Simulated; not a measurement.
# LiInO2: the cost of one run

Method: DFT PBE, scalar-relativistic, plane waves, PAW.

The COD entry's cell or inner coordinates are ideal or old and differ from later refinements, so a difference from it is no clean test against experiment.

## 1. The system as given

It takes space group I4_1/amd (No. 141, tetragonal). The conventional cell has a = 4.378 Å, b = 4.378 Å, c = 9.348 Å, α = 90.00°, β = 90.00°, γ = 90.00°. Around Li (site symmetry -4m2) lie 6 O at 2.19 to 2.34 Å. In (site symmetry -4m2) has 6 O at 2.19 to 2.34 Å as nearest neighbours. O (site symmetry 2mm) has 3 Li at 2.19 to 2.34 Å and 3 In at 2.19 to 2.34 Å as nearest neighbours.

As a file:

```
CELL_PARAMETERS angstrom
2.18900 -2.18900 -4.67400
2.18900 -2.18900 4.67400
-4.37800 -4.37800 0.00000
ATOMIC_POSITIONS crystal
Li 0.00000 0.00000 0.50000
Li 0.50000 0.50000 0.00000
Li 0.50000 0.00000 0.25000
Li 0.00000 0.50000 0.75000
In 0.50000 0.50000 0.50000
In 0.00000 0.00000 0.00000
In 0.00000 0.50000 0.25000
In 0.50000 0.00000 0.75000
O 0.25000 0.75000 0.50000
O 0.75000 0.25000 0.00000
O 0.75000 0.75000 0.25000
O 0.25000 0.25000 0.75000
O 0.25000 0.25000 0.25000
O 0.75000 0.75000 0.75000
O 0.75000 0.25000 0.50000
O 0.25000 0.75000 0.00000
```

No relaxation comes first: the listed cell is the starting point.

## 2. The perfect supercell on the trajectory's mesh

input.yaml

```yaml
crystal:
  lattice:
    - [2.189, -2.189, -4.674]
    - [2.189, -2.189, 4.674]
    - [-4.378, -4.378, 0.0]
  atoms:
    - { symbol: Li, position: [0.0, 0.0, 0.5] }
    - { symbol: Li, position: [0.5, 0.5, 0.0] }
    - { symbol: Li, position: [0.5, 0.0, 0.25] }
    - { symbol: Li, position: [0.0, 0.5, 0.75] }
    - { symbol: In, position: [0.5, 0.5, 0.5] }
    - { symbol: In, position: [0.0, 0.0, 0.0] }
    - { symbol: In, position: [0.0, 0.5, 0.25] }
    - { symbol: In, position: [0.5, 0.0, 0.75] }
    - { symbol: O, position: [0.25, 0.75, 0.5] }
    - { symbol: O, position: [0.75, 0.25, 0.0] }
    - { symbol: O, position: [0.75, 0.75, 0.25] }
    - { symbol: O, position: [0.25, 0.25, 0.75] }
    - { symbol: O, position: [0.25, 0.25, 0.25] }
    - { symbol: O, position: [0.75, 0.75, 0.75] }
    - { symbol: O, position: [0.75, 0.25, 0.5] }
    - { symbol: O, position: [0.25, 0.75, 0.0] }
  symmetry: { detect: false }
basis:
  ecutwfc: 420
kpoints:
  mp_grid: { grid: [2, 2, 2], shift: [0.5, 0.5, 0.5] }
hamiltonian:
  xc: pbe
scf:
  occupations: { method: gaussian, width: 0.1 }
output:
  forces: true
  stress: true
  eigenvalues: true
```

Started as:

```
$ dft run input.yaml --threads 4 --pin off --max-ram 5120MiB --backend cpu --events-out ev --progress --plain --runs-dir out
```

What time and memory should one allow on 4 threads of Arm Neoverse N1, shared host?

About 2.9 s, with a peak of 0.58 GiB.
